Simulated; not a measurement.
Theory: DFT PBE, scalar-relativistic, plane waves, PAW. Settings: cutoff 420 eV, Γ-centred meshes spaced at most about 0.3 Å⁻¹, and about 0.25 Å⁻¹ or finer for metals (2π included), Gaussian smearing. No spin polarisation.

Temperature and zero-point effects are left out.

Two relaxed structures of TeAs₃F:

1. Space group P4mm (No. 99), tetragonal, a = 4.777 Å, c = 6.115 Å. Around Te lie 6 As at 2.96–3.15 Å and 4 F at 3.83 Å; As on a site of symmetry 2mm is surrounded by 2 F at 2.39 Å, 2 As at 2.74 Å and 2 Te at 2.99 Å; around As on a site of symmetry 4mm lie 4 As at 2.74 Å, 1 Te at 2.96 Å and 1 Te at 3.15 Å; F is surrounded by 4 As at 2.39 Å, 4 As at 3.64 Å and 4 Te at 3.83 Å.

2. Space group P6/mmm (No. 191), hexagonal, a = 7.575 Å, c = 8.924 Å. Te on its first site is surrounded by 2 F at 2.28 Å and 6 As at 2.88 Å; Te on its second site is surrounded by 2 F at 2.18 Å; As has 2 As at 2.60 Å, 1 Te at 2.88 Å and 2 As at 2.88 Å; around F lie 2 Te at 2.18–2.28 Å.

Question: Which would you expect to be lower, and how large is the difference?

Answer: Cell 1 is lower, by 293 meV/atom. Cell 1 has space group P4mm (No. 99), 27.9 Å³/atom and no gap on its mesh; cell 2 has space group P6/mmm (No. 191), 44.3 Å³/atom and no gap. Counting As or Te atoms around F (for each partner element, those within 1.25 times its shortest distance or 1.15 times the sum of covalent radii, where it is the nearest in units of that sum or under 1.3; the shortest distance is added where it exceeds 1.18 times the sum of covalent radii), cell 1 has F 4 from 2.4 Å and cell 2 has F 2. Cell 2 holds As–As units of three or more atoms (shortest 2.60 Å); in cell 1 the shortest As–As distance is 2.74 Å, near bonding range too. The denser one is the lower, and pressure would at first widen the difference. Both come from invented guesses.

Spin–orbit coupling, which can matter for Te, is left out. Cells relaxed within their symmetry can be saddle points.
